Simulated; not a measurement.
The cell is a computed one, relaxed with DFT PBE, scalar-relativistic, plane waves, PAW, from a structure search; it needn't be the ground state.

```
Sc Al N
1.0
    -1.60194    1.60194    6.09576
     1.60194   -1.60194    6.09576
     1.60194    1.60194   -6.09576
Sc Al N
2 1 2
Direct
  0.66076 0.66076 0.00000
  0.33924 0.33924 0.00000
  0.00000 0.00000 0.00000
  0.83959 0.83959 0.00000
  0.16041 0.16041 0.00000
```

Kinematic powder pattern with Cu Kα radiation (1.5418 Å), neutral-atom form factors and the Lorentz–polarisation factor, no thermal motion; peaks from 8° to 90° over 1 % of the strongest.

Q: List the peaks.

A: The strongest line lies at 35.69°.

```csv
2θ (°),d (Å),I (%)
14.53,6.096,19
29.30,3.048,12
35.69,2.516,100
39.79,2.265,92
42.57,2.124,3.7
44.59,2.032,31
50.17,1.818,8.0
57.53,1.602,27
61.28,1.513,42
65.87,1.418,2.8
69.57,1.351,28
75.59,1.258,21
76.32,1.248,9.9
85.78,1.133,7.8
```

Time and hardware: one of the runs behind this, the PBE cell relaxation (5 atoms in its input), took 1.7 min of wall time on one thread of Intel Xeon at 2.7 GHz, with a peak memory of 0.6 GiB. The host was shared, and the program was a development build.
